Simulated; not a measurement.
**SiO₂ (P6_3mc)**

The calculation used an electronic-structure code, DFT PBE+D3(BJ), scalar-relativistic, plane waves, PAW.

Plane waves to 420 eV, a k mesh through Γ of 12×12×4 on the computed 6-atom cell and Gaussian smearing (0.02 eV); no spin polarisation.

The structure is relaxed at this level of theory with its symmetry kept, and needn't be the ground state of this composition.

Space group P6_3mc (No. 186), hexagonal, a = 2.687 Å, c = 9.170 Å. Around Si lie 6 O at 1.80 Å; O on its first site has 3 Si at 1.80 Å; O on its second site has 3 Si at 1.80 Å.

| Quantity | Value |
| --- | --- |
| Volume per atom | 9.56 Å³ |
| Kohn–Sham band gap | 6.15 eV |
| Orbital (Löwdin) character of the top 1 eV of the valence band | O 2p 97 % |
| Orbital (Löwdin) character of the lowest 1 eV of the conduction band | Si 3s 49 %, O 2s 28 %, O 2p 14 %, unprojected 4 % |
| Bader charge by site (e) | Si (2 in the cell) 3.24, O (2 in the cell) -1.62, O (2 in the cell) -1.62 |

The cell was found from a structure generator's guess, not taken from experiment. Kohn–Sham gaps at this level usually fall short of measured ones. Löwdin shares on free-atom orbitals overweight diffuse shells in the empty bands.

Wall times with 6 atoms in the input, where recorded: PBE+D3(BJ) cell relaxation, 29 s; PBE+D3(BJ) single point, 55 s. They ran on one thread of AMD EPYC 9R45 (Zen 5). This isn't a like-for-like benchmark. The hosts were shared with other jobs. The program was a development build.
